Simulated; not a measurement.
A relaxation computed with an electronic-structure code, from input to last step.

```yaml
crystal:
  lattice:
    - [0.0, 3.3890918929, 3.3890918929]
    - [3.3890918929, 0.0, 3.3890918929]
    - [3.3890918929, 3.3890918929, 0.0]
  atoms:
    - { symbol: Nb, position: [0.5, 0.5, 0.5] }
    - { symbol: Nb, position: [0.25, 0.25, 0.25] }
    - { symbol: Nb, position: [0.75, 0.75, 0.75] }
    - { symbol: Sb, position: [0.0, 0.0, 0.0] }
basis:
  ecutwfc: 420
kpoints:
  mp_grid: { grid: [4, 4, 4] }
hamiltonian:
  xc: pbe
scf:
  occupations: { method: gaussian, width: 0.1 }
  lower_state_search: "off"
output:
  forces: true
  stress: true
  eigenvalues: true
relax:
  adjacent_minimum: "off"
  f_tol: 0.04
  max_steps: 70
  cell: { stress_tol: 0.4 }
```

```bash
dft run input.yaml --threads 1 --pin off --max-ram 2560MiB --backend cpu --events-out ev --progress --plain --runs-dir out
```

These are results of DFT PBE, scalar-relativistic, plane waves, PAW, not measurements.

Of 5 frames 5 are shown, positions in Å and forces in eV/Å; the SCF threshold varies from step to step. Steps run on the plane waves of an earlier cell, with a Pulay correction in the pressure. The basis is chosen afresh for the last frame, the zero of the energies, and at times for earlier ones too; energy and pressure step there, also at an unchanged geometry. The mark taken_back stands on steps that the optimiser undid.

```xyz
4
Lattice="0.0000 3.3891 3.3891 3.3891 0.0000 3.3891 3.3891 3.3891 0.0000" Properties=species:S:1:pos:R:3:forces:R:3 pbc="T T T" step=1 free_energy_over_end_meV_per_atom=12.24 pressure_GPa=-5.51
Nb    3.3891    3.3891    3.3891    0.0000    0.0000    0.0000
Nb    1.6945    1.6945    1.6945    0.0000    0.0000    0.0000
Nb    5.0836    5.0836    5.0836    0.0000    0.0000    0.0000
Sb    0.0000    0.0000    0.0000    0.0000    0.0000    0.0000
4
Lattice="0.0000 3.2437 3.2437 3.2437 0.0000 3.2437 3.2437 3.2437 0.0000" Properties=species:S:1:pos:R:3:forces:R:3 pbc="T T T" step=2 free_energy_over_end_meV_per_atom=88.66 pressure_GPa=18.46 taken_back
Nb    3.2437    3.2437    3.2437    0.0000    0.0000    0.0000
Nb    1.6218    1.6218    1.6218    0.0000    0.0000    0.0000
Nb    4.8655    4.8655    4.8655    0.0000    0.0000    0.0000
Sb    0.0000    0.0000    0.0000    0.0000    0.0000    0.0000
4
Lattice="0.0000 3.3533 3.3533 3.3533 0.0000 3.3533 3.3533 3.3533 0.0000" Properties=species:S:1:pos:R:3:forces:R:3 pbc="T T T" step=3 free_energy_over_end_meV_per_atom=0.03 pressure_GPa=-0.71
Nb    3.3533    3.3533    3.3533    0.0000    0.0000    0.0000
Nb    1.6767    1.6767    1.6767    0.0000    0.0000    0.0000
Nb    5.0300    5.0300    5.0300    0.0000    0.0000    0.0000
Sb    0.0000    0.0000    0.0000    0.0000    0.0000    0.0000
4
Lattice="0.0000 3.3482 3.3482 3.3482 0.0000 3.3482 3.3482 3.3482 0.0000" Properties=species:S:1:pos:R:3:forces:R:3 pbc="T T T" step=4 free_energy_over_end_meV_per_atom=-0.17 pressure_GPa=0.03
Nb    3.3482    3.3482    3.3482    0.0000    0.0000    0.0000
Nb    1.6741    1.6741    1.6741    0.0000    0.0000    0.0000
Nb    5.0223    5.0223    5.0223    0.0000    0.0000    0.0000
Sb    0.0000    0.0000    0.0000    0.0000    0.0000    0.0000
4
Lattice="0.0000 3.3482 3.3482 3.3482 0.0000 3.3482 3.3482 3.3482 0.0000" Properties=species:S:1:pos:R:3:forces:R:3 pbc="T T T" step=5 free_energy_over_end_meV_per_atom=0.00 pressure_GPa=0.03
Nb    3.3482    3.3482    3.3482    0.0000    0.0000    0.0000
Nb    1.6741    1.6741    1.6741    0.0000    0.0000    0.0000
Nb    5.0223    5.0223    5.0223    0.0000    0.0000    0.0000
Sb    0.0000    0.0000    0.0000    0.0000    0.0000    0.0000
```

The start puts this composition into another compound's structure type, which needn't suit it. At the end the space group is Fm-3m (tolerance 0.05 Å).

The run took 30 s on 1 thread of Intel(R) Xeon(R) Processor @ 2.50GHz (Skylake/Cascade Lake), on a shared host, peak memory 0.37 GiB.

The k mesh is coarse.